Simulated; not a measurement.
The cell is an ordered 6-atom cell of Al₃As₂N on the zincblende lattice (I-4m2); cell and atoms were relaxed with r2SCAN. Around N lie 4 Al at 2.04 Å; around Al lie 2 N at 2.04 Å and 2 As at 2.39 Å; around As lie 4 Al at 2.39 Å; around Al lie 4 As at 2.39 Å.

Space group I-4m2 (No. 119). a = 3.726 Å, b = 3.726 Å, c = 15.325 Å, α = 90.00°, β = 90.00°, γ = 90.00°
```tsv
atom	site	symmetry	x	y	z
N	2a	-4m2	0.0000	0.0000	0.0000
Al	4f	2mm.	0.0000	0.5000	0.0543
As	4e	2mm.	0.5000	0.5000	0.1525
Al	2d	-4m2	0.5000	0.0000	0.2500
```

3 runs of a plane-wave code on this cell differ in the functional (and in the settings that go with it). Levels are in eV from each run's valence top; v1 is the last filled band, c1 the first empty one.

Run A, mean stress -0.1 GPa (compression positive):

| point | v4 | v3 | v2 | v1 | c1 | c2 |
| --- | --- | --- | --- | --- | --- | --- |
| Γ | -1.46 | -0.77 | 0.00 | 0.00 | 1.60 | 4.10 |
| X | -3.75 | -3.54 | -2.78 | -2.72 | 2.50 | 4.32 |
| P | -3.45 | -3.28 | -3.00 | -2.80 | 2.78 | 3.72 |
| N | -2.95 | -1.52 | -0.49 | -0.28 | 3.06 | 4.42 |

Run B, mean stress +2.4 GPa (compression positive):

| point | v4 | v3 | v2 | v1 | c1 | c2 |
| --- | --- | --- | --- | --- | --- | --- |
| Γ | -1.32 | -0.65 | 0.00 | 0.00 | 0.26 | 2.65 |
| X | -3.38 | -3.01 | -2.50 | -2.48 | 1.15 | 2.86 |
| P | -2.94 | -2.88 | -2.71 | -2.61 | 1.41 | 2.34 |
| N | -2.63 | -1.31 | -0.45 | -0.25 | 1.60 | 2.91 |

Run C, mean stress 0.0 GPa (compression positive):

| point | v4 | v3 | v2 | v1 | c1 | c2 |
| --- | --- | --- | --- | --- | --- | --- |
| Γ | -1.44 | -0.78 | 0.00 | 0.00 | 0.96 | 3.42 |
| X | -3.69 | -3.49 | -2.75 | -2.70 | 1.83 | 3.63 |
| P | -3.40 | -3.23 | -2.96 | -2.77 | 2.11 | 3.04 |
| N | -2.91 | -1.50 | -0.48 | -0.28 | 2.38 | 3.73 |

Problem. Match the runs to PBE, HSE06, PBE0.

Solution. A is PBE0, B is PBE, C is HSE06. In order of the gap: PBE 0.26, HSE06 0.96, PBE0 1.60 eV.

(Calculated; spin-unpolarised; the phase may be known or hypothetical.)

The runs are scalar-relativistic, without spin-orbit coupling.

The stress of a hybrid is loosely converged in these runs.

Wall times with 6 atoms in the input: PBE band structure, 13 s; r2SCAN relaxation, 44 s; PBE relaxation, 66 s; HSE06 single point, 4.6 min; PBE0 single point, 4.8 min. They ran on 4 threads of Arm Neoverse V1. Launch command: `dft run input.yaml --threads 4 --pin off --max-ram 6451MiB --backend cpu --events-out ev --progress --plain --runs-dir out`. This isn't a like-for-like benchmark. The hosts were shared with other jobs. The program was a development build.
